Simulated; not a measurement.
Level of theory: DFT PBE, scalar-relativistic, plane waves, PAW. All cells share a 420 eV cutoff and Γ-centred k meshes spaced about 0.3 Å⁻¹ or finer (0.25 for metals, 2π included). No spin polarisation in the final relaxations.

All energies are static (0 K, no zero-point motion). All come from trial cells, and lower structures may exist.

**Question.** Which of these relaxed structures of Ru2Pt is the lowest in energy?
A.

```
Ru Pt
1.0
    -1.36116    1.36116    5.83013
     1.36116   -1.36116    5.83013
     1.36116    1.36116   -5.83013
Ru Pt
2 1
Direct
  0.32504 0.32504 0.00000
  0.67496 0.67496 0.00000
  0.00000 0.00000 0.00000
```

B.

```
Ru Pt
1.0
    -1.36366    1.91199    4.13820
     1.36366   -1.91199    4.13820
     1.36366    1.91199   -4.13820
Ru Pt
2 1
Direct
  0.67582 0.67582 0.00000
  0.32418 0.32418 0.00000
  0.00000 0.00000 0.00000
```

C.

```
Ru Pt
1.0
     2.75107    0.00000    0.00000
    -1.37553    2.38249    0.00000
     0.00000    0.00000   13.22017
Ru Pt
4 2
Direct
  0.33333 0.66667 0.92322
  0.66667 0.33333 0.42322
  0.33333 0.66667 0.57678
  0.66667 0.33333 0.07678
  0.66667 0.33333 0.75000
  0.33333 0.66667 0.25000
```

**Answer.** A. It has Ru and Pt ordered on fcc sites, space group I4/mmm (No. 139); the next, B, with Ru and Pt ordered on fcc sites, space group Immm (No. 71), lies 24 meV/atom higher. Counting all near atoms (those within 1.25 times the shortest distance at each site), the lowest and the next both have Ru 12, Pt 12.

For metals, differences of a few meV/atom aren't resolved. These runs have no spin–orbit coupling, which can matter for Pt. With atoms moved at random, I4/mmm, Immm and P6_3/mmc came back. Some types were kept out of the candidates beforehand, so the set may lack a known form.

Time and hardware: 6 of the runs behind this (PBE cell relaxation; inputs of 3 to 6 atoms) needed 9.2 to 54 s of wall time each (median 16 s), on one thread of AMD EPYC 9R45 (Zen 5). Launch command: `dft run input.yaml --threads 1 --pin off --max-ram 2560MiB --backend cpu --events-out ev --progress --plain --runs-dir out`. The hosts were shared with other jobs. The program was a development build.
